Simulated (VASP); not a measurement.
Runs of VASP 6.6.1 on CsB5. All rows change the cell; the cell of one of them follows. The structure is cubic, space group F-43m (No. 216). The conventional cell has a = 7.075 Å, b = 7.075 Å, c = 7.075 Å, α = 90.00°, β = 90.00°, γ = 90.00°. Around Cs (site symmetry -43m) lie 16 B at 2.93 to 3.06 Å. B (site symmetry -43m) is surrounded by 12 B at 2.93 Å and 4 Cs at 3.06 Å. B (site symmetry 3m) has 6 B at 2.50 Å as nearest neighbours. The cell was built by a generator and needn't be a form met in nature.

```tsv
task	cell	k mesh	cutoff (eV)	mesh quality	gap on the mesh (eV)	pressure (GPa)	relaxed volume (Å³/atom)	largest force (eV/Å)
single point	species swapped into the HoCu5 type (F-43m, No. 216)	4 × 4 × 4	520	coarse	none	(a)	-	-
relaxation of cell and atoms	relaxed from: species swapped into the HoCu5 type (F-43m, No. 216)	4 × 4 × 4	600	coarse	none	0.0	16.03	-
relaxation of cell and atoms	relaxed from: species swapped into the HoCu5 type (F-43m, No. 216)	10 × 10 × 10	600	not flagged	none	0.0	16.26	0.01
single point	species swapped into the HoCu5 type (F-43m, No. 216)	10 × 10 × 10	520	not flagged	none	0.2	-	0.01
```

Alike in all rows: level PBE; potentials or basis VASP PAW PBE potentials, release 64 (Cs_sv, B); no spin polarisation; smearing gaussian 0.1 eV.

**Question.** Fill in the values left out.

**Answer.** (a) -7.7.

Caveats: some runs use coarse meshes.

A k mesh can miss the band edges, and the runs leave out spin-orbit coupling on Cs.

A gap of «none» marks a metal or a gap under the smearing width.

Wall-clock times with 6 atoms in the input: PBE single point (2 runs), 20 s to 1.9 min each; PBE cell relaxation (2 runs), 5.9 to 7.3 min each. They ran on one MPI rank of Intel Xeon Platinum 8375C (Ice Lake). Launch command: `mpirun -np 1 vasp_std > vasp.out`. Each time covers all that its run computed. The hosts were shared with other jobs.
